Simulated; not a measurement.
## Structures of Os$_{3}$N: which is lowest?

Plane-wave DFT with scalar-relativistic PAW potentials, cutoff 420 eV, Γ-centred meshes chosen by cell and gap, Gaussian smearing with energies taken to zero width. Every cell was relaxed (cell and atoms) in a run of its own, within the symmetry of its start. Functional: PBE.

Relaxed structures (starts from databases or built by putting these elements on another compound's sites):
A. P6_3/mmc, 8 atoms in the computed cell, a = 6.784 Å, c = 2.687 Å; sites (symmetry × multiplicity) Os mm2 × 6, N -6m2 × 2; start: built
B. P1, 8 atoms in the computed cell, a = 3.737 Å, b = 3.837 Å, c = 7.940 Å, α = 86.8°, β = 87.0°, γ = 74.2°; sites (symmetry × multiplicity) Os 1 × 1 + 1 × 1 + 1 × 1 + 1 × 1 + 1 × 1 + 1 × 1, N 1 × 1 + 1 × 1; start: built

Rank them by energy. Could pressure change the order?

```csv
structure,group,E − E(lowest) (meV/atom),V (Å³/atom),gap on mesh (eV)
B,P1,0.0,13.66,0.00
A,P6_3/mmc,29.3,13.38,0.00
```

B is lowest, 29 meV/atom under A. The two lowest differ in volume by under 3 %, too little for a first-order estimate of what pressure does to that pair (other pairs aren't weighed here); with rigid cells even 3 % in favour of the higher one would need about 11 GPa. Other structures may lie lower than all of these, and vibrations aren't counted.

Spin-orbit coupling is left out, which matters for the bands of heavy elements.

Timing: 3 timed runs behind this (PBE cell relaxation; inputs of 4 to 8 atoms) needed 14 s to 6.1 min of wall time each, on one thread of Arm Neoverse V2 or Intel Xeon 6975P-C (Granite Rapids). Launch command: `dft run input.yaml --threads 1 --pin off --max-ram 2560MiB --backend cpu --events-out ev --progress --plain --runs-dir out`. The hosts were shared, and the program was a development build.
